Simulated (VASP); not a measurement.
# Cd: relaxation of the cell

Cd, Fm-3m (no. 225), 1 atom in the cell. LDA; PAW potentials Cd (LDA set).

What the run is for: cell; Relaxation passes: 3.

## Input

INCAR.step1:
```
SYSTEM = Cd
  ALGO = Normal
  EDIFF = 1E-7
  EDIFFG = -0.002
  ENCUT = 720
  GGA = CA
  GGA_COMPAT = .FALSE.
  IBRION = 2
  ISIF = 3
  ISMEAR = 1
  KPAR = 2
  LASPH = .TRUE.
  LCHARG = .FALSE.
  LREAL = .FALSE.
  LWAVE = .FALSE.
  NELM = 120
  NELMIN = 4
  NSW = 80
  POTIM = 0.5
  PREC = Accurate
  SIGMA = 0.05
```

INCAR.step4, as INCAR.step1 but for:
```
- EDIFFG = -0.002
- IBRION = 2
- ISIF = 3
- NELMIN = 4
- NSW = 80
- POTIM = 0.5
+ ISIF = 2
```

KPOINTS:
```
Automatic mesh
0
Gamma
  14 14 14
  0 0 0
```

POSCAR.step1:
```
Cd
1.0
    0.0000000000      2.2181497500      2.2181497500
    2.2181497500      0.0000000000      2.2181497500
    2.2181497500      2.2181497500      0.0000000000
Cd
1
Direct
    0.0000000000      0.0000000000      0.0000000000
```

Commands (each step's output is kept before the next begins):
```
cat potpaw_LDA.64/Cd/POTCAR > POTCAR
cp INCAR.step1 INCAR
cp POSCAR.step1 POSCAR
mpirun -np 2 vasp_std > vasp.out
cp CONTCAR POSCAR
mpirun -np 2 vasp_std > vasp.out
cp CONTCAR POSCAR
mpirun -np 2 vasp_std > vasp.out
cp CONTCAR POSCAR
cp INCAR.step4 INCAR
mpirun -np 2 vasp_std > vasp.out
```

## Result

- Volume (A^3): 20.152
- Pressure left (GPa): 0.01
- Ionic steps: 20
- SCF steps in all: 124

Ionic steps (each pass sets up its plane waves anew for its first cell):

| Pass | Step | Energy (eV) | Volume (A^3/atom) | Pressure (GPa) | SCF steps |
|---|---|---|---|---|---|
| 1 | 1 | -1.48504 | 21.8274 | -4.52 | 11 |
| 1 | 2 | -1.51016 | 19.9411 | 0.77 | 8 |
| 1 | 3 | -1.51069 | 20.1534 | 0.02 | 7 |
| 1 | 4 | -1.51069 | 20.1860 | -0.09 | 5 |
| 1 | 5 | -1.51069 | 20.1854 | -0.09 | 4 |
| 1 | 6 | -1.51069 | 20.1834 | -0.09 | 4 |
| 1 | 7 | -1.51069 | 20.1834 | -0.08 | 4 |
| 1 | 8 | -1.51069 | 20.1834 | -0.08 | 4 |
| 1 | 9 | -1.51069 | 20.1832 | -0.08 | 4 |
| 1 | 10 | -1.51069 | 20.1830 | -0.08 | 4 |
| 1 | 11 | -1.51069 | 20.1824 | -0.08 | 4 |
| 1 | 12 | -1.51069 | 20.1814 | -0.08 | 4 |
| 1 | 13 | -1.51069 | 20.1792 | -0.07 | 4 |
| 1 | 14 | -1.51069 | 20.1750 | -0.06 | 4 |
| 1 | 15 | -1.51069 | 20.1665 | -0.02 | 5 |
| 1 | 16 | -1.51069 | 20.1495 | 0.04 | 5 |
| 1 | 17 | -1.51069 | 20.1603 | -0.00 | 5 |
| 2 | 18 | -1.51061 | 20.1603 | -0.02 | 11 |
| 2 | 19 | -1.51061 | 20.1516 | 0.01 | 5 |
| 3 | 20 | -1.51061 | 20.1516 | 0.01 | 11 |

The volume after each pass is 20.1603, 20.1516, 20.1516 A^3/atom.

VASP 6.6.1 took 64 s on 2 cores (Intel Xeon 6975P-C (Granite Rapids)), a shared host.
